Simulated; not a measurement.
## Structures of ZnO3: which is lowest?

Plane-wave DFT with scalar-relativistic PAW potentials, cutoff 420 eV, Γ-centred meshes chosen by cell and gap, Gaussian smearing with energies taken to zero width. Every cell was relaxed (cell and atoms) in a run of its own, within the symmetry of its start. Functional: PBE.

Relaxed structures (starts from databases or built by putting these elements on another compound's sites):
A. R-3c, 8 atoms in the computed cell, a = 4.910 Å, c = 12.834 Å; sites (symmetry × multiplicity) Zn -3. × 6, O .2 × 18; start: built
B. Pm-3m, 4 atoms in the computed cell, a = 3.393 Å; sites (symmetry × multiplicity) Zn m-3m × 1, O 4/mm.m × 3; start: built

Q: Rank them by energy. Could pressure change the order?

A:
| structure | group | E − E(lowest) (meV/atom) | V (Å³/atom) | gap on mesh (eV) |
| --- | --- | --- | --- | --- |
| A | R-3c | 0.0 | 11.16 | 0.00 |
| B | Pm-3m | 318 | 9.76 | 0.00 |

A is lowest, 318 meV/atom under B. B is denser by 1.40 Å³/atom, so pressure favours it: ΔE/ΔV, with ΔE in eV and 1 eV/Å³ = 160.2 GPa, gives about 36 GPa for equal enthalpy if both cells were rigid; at such pressures compression changes ΔV much, so this is a scale only. Other structures may lie lower than all of these, and vibrations aren't counted.

Magnetic cells started from one order each; another order can shift an energy by tens of meV per atom.

Time and hardware: of two timed runs behind this (PBE cell relaxation; inputs of 4 to 8 atoms), the shorter took 50 s of wall time and the longer 9.7 min, on one thread of Arm Neoverse V2. Launch command: `dft run input.yaml --threads 1 --pin off --max-ram 2560MiB --backend cpu --events-out ev --progress --plain --runs-dir out`. The hosts were shared with other jobs. The program was a development build.
